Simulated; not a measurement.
Runs of the program on CsRe. It takes space group F-43m (No. 216, cubic). Conventional cell: a = 6.845 Å, b = 6.845 Å, c = 6.845 Å, α = 90.00°, β = 90.00°, γ = 90.00°. Cs (site symmetry -43m) is surrounded by 4 Re at 2.96 Å. Re (site symmetry -43m) has 4 Cs at 2.96 Å as nearest neighbours. The cell was built by a generator and needn't be a form met in nature.

| level | cutoff (eV) | gap on the mesh (eV) | pressure (GPa) |
| --- | --- | --- | --- |
| RPBE | 420 | none | -0.2 |
| PBEsol | 420 | none | (a) |
| BLYP | 420 | none | 1.5 |
| LDA | 420 | none | (b) |
| r2SCAN | 500 | none | -2.1 |
| revPBE | 420 | none | -0.6 |
| PBE | 420 | none | -1.5 |

Alike in all rows: task band structure; potentials or basis built-in PAW; no spin polarisation; cell as given; k mesh 7 × 7 × 7; smearing fermi-dirac 0.05 eV.

Question: Estimate the missing entries.

Answer: (a) -3.7; (b) -4.6.

Caveats: the PAW data sets come from PBE, with cores solved anew for the run's functional, which leaves a small shift of forces and pressure (some runs); the potentials were made for another functional, which shifts forces and pressure (some runs).

A k mesh can miss the band edges, and the runs leave out spin-orbit coupling on Cs, Re.

A gap of «none» marks a metal or a gap under the smearing width.

Not every run made on this cell is shown here.

Wall-clock times with 2 atoms in the input: PBEsol band structure, 5.3 s; BLYP band structure, 5.3 s; RPBE band structure, 5.5 s; PBE band structure, 7.4 s; revPBE band structure, 7.5 s; LDA band structure, 7.6 s; r2SCAN band structure, 10 s. They ran on 2 threads of Arm Neoverse V2. This isn't a like-for-like benchmark. The hosts were shared with other jobs. The program was a development build.
